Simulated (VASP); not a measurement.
**A VASP 6.6.1 single-point calculation on SrSnO₃**

INCAR

```
LASPH = .TRUE.
ISIF = 2
LREAL = .FALSE.
ENCUT = 200
NSW = 0
EDIFF = 1E-7
ISMEAR = 0
GGA = PE
PREC = Accurate
SIGMA = 0.1
LCHARG = .FALSE.
NBANDS = 29
IBRION = -1
NELM = 100
LWAVE = .FALSE.
```

KPOINTS

```
KPOINTS created by Atomic Simulation Environment
0
Monkhorst-Pack
6 6 6
0 0 0
```

POSCAR

```
Sr Sn O
 1.0000000000000000
     4.0599181135998306   -0.0000000000000000    0.0000000000000000
    -0.0000000000000000    4.0599181135998306    0.0000000000000000
     0.0000000000000000   -0.0000000000000000    4.0599181135998306
 Sr  Sn  O
   1   1   3
Cartesian
  0.0000000000000000  0.0000000000000000 -0.0000000000000000
  2.0299590567999153  2.0299590567999153  2.0299590567999153
  2.0299590567999153  2.0299590567999153  0.0000000000000000
  2.0299590567999153 -0.0000000000000000  2.0299590567999153
  0.0000000000000000  2.0299590567999153  2.0299590567999153
```

The recommended PBE PAW datasets give the neutral cell 42 valence electrons.

Command

```
mpirun -np 1 vasp_std
```

OSZICAR

```
N       E                     dE             d eps       ncg     rms          rms(c)
DAV:   1     0.230479662846E+03    0.23048E+03   -0.12766E+04   640   0.945E+02
DAV:   2    -0.157376898647E+02   -0.24622E+03   -0.23563E+03   678   0.299E+02
DAV:   3    -0.340283920045E+02   -0.18291E+02   -0.18159E+02   700   0.821E+01
DAV:   4    -0.344407844587E+02   -0.41239E+00   -0.41143E+00   827   0.116E+01
DAV:   5    -0.344491853362E+02   -0.84009E-02   -0.83998E-02   734   0.139E+00    0.198E+01
DAV:   6    -0.329707628264E+02    0.14784E+01   -0.81011E-01   737   0.191E+01    0.122E+01
DAV:   7    -0.326805489770E+02    0.29021E+00   -0.63307E-01   807   0.148E+01    0.184E+00
DAV:   8    -0.326751314393E+02    0.54175E-02   -0.15112E-01   865   0.411E+00    0.407E-01
DAV:   9    -0.326753128653E+02   -0.18143E-03   -0.15466E-02   803   0.940E-01    0.273E-01
DAV:  10    -0.326747961111E+02    0.51675E-03   -0.22876E-03   777   0.749E-01    0.387E-02
DAV:  11    -0.326747961120E+02   -0.83764E-09   -0.28146E-04   716   0.983E-02    0.224E-02
DAV:  12    -0.326747953741E+02    0.73792E-06   -0.12170E-05   873   0.470E-02    0.944E-03
DAV:  13    -0.326747979001E+02   -0.25260E-05   -0.19698E-06   670   0.865E-03    0.329E-03
DAV:  14    -0.326747980531E+02   -0.15302E-06   -0.14487E-07   638   0.230E-03    0.492E-04
DAV:  15    -0.326747979884E+02    0.64666E-07   -0.16948E-08   420   0.114E-03
   1 F= -.32674798E+02 E0= -.32674798E+02  d E =-.628435E-16
```

From OUTCAR

```
k-points           NKPTS =     10   k-points in BZ     NKDIM =     10   number of bands    NBANDS=     29

   NELECT =      42.0000    total number of electrons

   dimension x,y,z NGX =    20 NGY =   20 NGZ =   20
   dimension x,y,z NGXF=    40 NGYF=   40 NGZF=   40

  energy-cutoff  :      200.00
  volume of cell :       66.92
      direct lattice vectors                 reciprocal lattice vectors
     4.059918114  0.000000000  0.000000000     0.246310387  0.000000000  0.000000000
     0.000000000  4.059918114  0.000000000     0.000000000  0.246310387  0.000000000
     0.000000000  0.000000000  4.059918114     0.000000000  0.000000000  0.246310387

 k-points in reciprocal lattice and weights: KPOINTS created by Atomic Simulation Env
   0.08333333  0.08333333  0.08333333       0.037
   0.25000000  0.08333333  0.08333333       0.111
   0.41666667  0.08333333  0.08333333       0.111
   0.25000000  0.25000000  0.08333333       0.111
   0.41666667  0.25000000  0.08333333       0.222
   0.41666667  0.41666667  0.08333333       0.111
   0.25000000  0.25000000  0.25000000       0.037
   0.41666667  0.25000000  0.25000000       0.111
   ...

 E-fermi :   5.0531

 k-point     1 :       0.0833    0.0833    0.0833
  band No.  band energies     occupation
      1     -28.3393      2.00000
      2     -16.4015      2.00000
      3     -16.4015      2.00000
      4     -15.2037      2.00000
      5     -15.2037      2.00000
      6     -15.1989      2.00000
      7     -14.6357      2.00000
      8     -11.4608      2.00000
      9     -11.4608      2.00000
     10     -10.2980      2.00000
     11     -10.2980      2.00000
     12     -10.2839      2.00000
     13      -1.0421      2.00000
     14      -0.4293      2.00000
     15      -0.4293      2.00000
     16       2.9401      2.00000
     17       3.0867      2.00000
     18       3.0867      2.00000
     19       3.2374      2.00000
     20       3.4686      2.00000
     21       3.4686      2.00000
     22       6.3443      0.00000
     23      10.1717      0.00000
     24      10.1717      0.00000
     25      10.9705      0.00000
     26      12.0958      0.00000
     27      12.0958      0.00000
     28      12.1246      0.00000
     29      18.2615      0.00000

 k-point     2 :       0.2500    0.0833    0.0833
  band No.  band energies     occupation
      1     -28.3333      2.00000
      2     -16.3946      2.00000
      3     -16.2162      2.00000
      4     -15.2052      2.00000
      5     -15.2049      2.00000
      6     -15.2001      2.00000
      7     -14.4627      2.00000
      8     -12.1491      2.00000
      9     -11.4140      2.00000
     10     -10.2931      2.00000
     11     -10.2780      2.00000
     12     -10.1790      2.00000
     13      -1.3173      2.00000
     14      -0.3641      2.00000
     15       0.1790      2.00000
     16       2.3250      2.00000
     17       2.8419      2.00000
     18       3.0695      2.00000
     19       3.2787      2.00000
     20       3.4560      2.00000
     21       3.4627      2.00000
     22       7.8870      0.00000
     23      10.8268      0.00000
     24      10.8918      0.00000
     25      11.8314      0.00000
     26      12.2399      0.00000
     27      12.7009      0.00000
     28      12.8850      0.00000
     29      17.1728      0.00000

 ...

  Total      -58.5703625    -58.5703625    -58.5703625     -0.0000000     -0.0000000      0.0000000
  in kB    -1402.2862383  -1402.2862383  -1402.2862383     -0.0000000     -0.0000000      0.0000000
  external PRESSURE =   -1402.2862383 kB  Pullay stress =       0.0000000 kB

 POSITION                                       TOTAL-FORCE (eV/Angst)
 -----------------------------------------------------------------------------------
      0.00000      0.00000      0.00000         0.000000      0.000000      0.000000
      2.02996      2.02996      2.02996         0.000000      0.000000      0.000000
      2.02996      2.02996      0.00000         0.000000      0.000000      0.000000
      2.02996      0.00000      2.02996         0.000000      0.000000      0.000000
      0.00000      2.02996      2.02996         0.000000      0.000000      0.000000
 -----------------------------------------------------------------------------------
    total drift:                               -0.000000      0.000000      0.000000

  FREE ENERGIE OF THE ION-ELECTRON SYSTEM (eV)
  ---------------------------------------------------
  free  energy   TOTEN  =       -32.6747979884 eV

  energy  without entropy=      -32.6747979884  energy(sigma->0) =      -32.67479799
```

It converged. Results: gap between bands v and c on the k mesh 1.86 eV; least direct gap on the k mesh 2.88 eV; pressure -140.2 GPa. Band v is the last that the valence electrons fill when counted band by band, and c is the next.

These settings aren't sound, so the numbers aren't properties of the crystal. The shifted mesh misses Γ, so a band edge there is missed.

On sound settings PBE gives a gap of 1.44 eV on its mesh and a pressure of 5.9 GPa for the intended cell.

The run took about 7.4 s on one core of a shared host (Intel Xeon Platinum 8488C) and held 0.12 GiB at most.
